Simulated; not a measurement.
**Li3Si3Ag2, a known structure type with other elements, at an estimated volume**

```
CELL_PARAMETERS angstrom
6.25241 -0.00460 0.00182
-0.00460 6.17766 0.03100
0.00186 0.03155 6.26252
ATOMIC_POSITIONS crystal
Si 0.26391 0.21421 0.25170
Si 0.26122 0.25781 0.75952
Si 0.75665 0.81936 0.71438
Si 0.73305 0.72365 0.22315
Ag 0.01538 0.96853 0.00385
Ag 0.44474 0.02788 0.53568
Ag 0.50209 0.47565 0.00712
Ag 0.98920 0.52797 0.44331
Li 0.99866 0.00791 0.50101
Li 0.48518 0.99267 0.02037
Li 0.47504 0.50062 0.54848
Li 0.00801 0.45803 0.98859
Si 0.22052 0.73873 0.25814
Si 0.75096 0.24017 0.77421
Li 0.74628 0.24431 0.23839
Li 0.31594 0.73423 0.76676
```

Level: LDA, no spin polarisation; 420 eV; 3×3×3 (shifted by 0, 0.5, 0 steps) mesh; fermi-dirac occupations (width 0.1 eV); the program, fixed geometry.

Q: Which atom feels the largest force, and which way?

A: The largest is on Ag8: 2.52 eV/Å, components (-0.56, -1.57, 1.89). It makes 152° with the line to a nearest neighbour, Si13 at 2.26 Å, pointing away from it.

Q: Describe some of the short contacts.

A: Li–Li at 2.23 Å: least valence density 0.07 e/Å³ and ELF 0.06 there. Si–Li at 2.32 Å: least valence density 0.17 e/Å³ and ELF 0.09 there. Ag–Li at 2.44 Å: least valence density 0.14 e/Å³ and ELF 0.05 there. Ag–Si at 2.26 Å is left out, since its least density falls inside a PAW sphere. These are pseudo-fields; inside the PAW spheres they differ from the all-electron ones.

Q: What happens at the Fermi level?

A: It is a metal, with about 2.2 states/eV a cell as the mean within 0.25 eV of the Fermi level, mostly Si p (64 %).

Q: What does the stress say?

A: The pressure is 0.4 GPa (compression positive), so with the atoms held at these fractions the cell is close to zero pressure; the forces are large, so a full relaxation may end otherwise. The principal stresses -2.1, 0.5, 2.6 GPa differ, so its shape would change too.

Q: Is it stable against the elements?

A: 0.02 eV an atom against the elements' usual phases (free molecules for gases, crystals otherwise, with no correction for O₂ or N₂), too near zero to call. Relaxing would lower it.

Origin: a known structure type with other elements, at an estimated volume, so it need not be a known compound. Caveats: the k mesh is coarse if the cell is a metal; atoms or cell far from equilibrium.

Timing: the run behind this (16 atoms in its input) took 44 s of wall time on one thread (processor not recorded). The program was a development build.
